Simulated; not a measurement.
A run on SnGeTe2, ordered on the rocksalt lattice (P4/mmm) with 4 atoms a cell left the output below. The starting cell comes from a relaxation with PBE.

The cell given to it:
```xyz
4
Lattice="4.3967 0.0000 0.0000 0.0000 4.3967 0.0000 0.0000 0.0000 6.2331" Properties=species:S:1:pos:R:3 pbc="T T T"
Ge    0.0000    0.0000    0.0000
Te    0.0000    0.0000    3.1165
Sn    2.1984    2.1984    3.1165
Te    2.1984    2.1984    0.0000
```

Output, abridged:
```
Crystal: 4 atoms, lattice volume = 120.493 Å³
Basis set: ecut = 500 eV, 3003 PW (Γ)
Bands: 36, of which v1, the nominal top of the filled ones, is band 30 counted from 1 (29 counted from 0)
Symmetry: 16 space group operations
Space group: P4/mmm (ITA 123)
k-points: 30 of 144
preconditioner: auto → Kerker (q_TF=auto, 2.429 Å⁻¹)  [metal: Δε(μ)=0.005 eV  σ=0.020 eV  ℏωp=15.1 eV]
relax step 1: F+E_penalty+E_count = -24331.57717497 eV  P = -0.891 GPa  Ω = 120.493 Å³
relax step 2: F+E_penalty+E_count = -24331.58255191 eV  P = +0.456 GPa  Ω = 117.159 Å³
relax step 3: F+E_penalty+E_count = -24331.58391597 eV  P = -0.015 GPa  Ω = 118.264 Å³
relax step 4: F+E_penalty+E_count = -24331.58364901 eV  P = -0.017 GPa  Ω = 118.264 Å³  (SCF on a basis re-selected at this cell)
Free energy (F): -24331.583649 eV
Internal energy: -24331.582925 eV  (E = F + TS)
E sigma→0 (E₀):  -24331.583287 eV
Entropy (-TS):   -0.000724 eV (-0.181 meV/atom)
Fermi energy:    9.331589 eV
--- Stress (GPa, compression-positive) ---
       -0.014516       0.000000       0.000000
        0.000000      -0.014516       0.000000
        0.000000       0.000000      -0.023050
  P = ⅓ Tr σ = -0.0174 GPa (-0.174 kbar)
--- Relaxed structure (3 steps of the walk, 3 accepted, 1 SCFs on fresh bases) ---
  F+E_penalty+E_count = -24331.58364901 eV
  cell:  # Å, volume = 118.2639 Å³
    - [4.371440, 0.000000, 0.000000]
    - [0.000000, 4.371440, 0.000000]
    - [0.000000, 0.000000, 6.188756]
  atoms:
    - { symbol: Ge, position: [0.000000, 0.000000, 0.000000] }
    - { symbol: Te, position: [0.000000, 0.000000, 0.500000] }
    - { symbol: Sn, position: [0.500000, 0.500000, 0.500000] }
    - { symbol: Te, position: [0.500000, 0.500000, 0.000000] }
```

Q: What input produced it? Give the YAML.

A:
```yaml
crystal:
  # lattice and atoms as above
kpoints:
  mp_grid: { grid: [6, 6, 4] }
hamiltonian:
  xc: r2scan
scf:
  occupations: { method: fermi_dirac, width: 0.02 }
relax:
  f_tol: 0.005
  cell: {}
```
The cutoff of 500 eV is the one that these potentials recommend for a meta-GGA. The relax steps with a changing cell volume need the relax block with cell. Close relatives of this functional can't be ruled out from these lines alone. Keys that only write grids to files are left aside. Keys that aren't typed take their defaults; thresholds and the kind of smearing can't be read off these lines.

Command: `dft run input.yaml --threads 2 --pin off --max-ram 2211MiB --backend cpu --events-out ev --progress --plain --runs-dir out`.

Note: simulated data, non-magnetic, for a generated structure that need not be the stable one.

Wall time of the runs with 4 atoms in the input: PBE band structure, 9 s; PBE relaxation, 29 s; r2SCAN relaxation, 45 s. They ran on 2 threads (processor not recorded). Each time covers all that its run computed. The program was a development build.
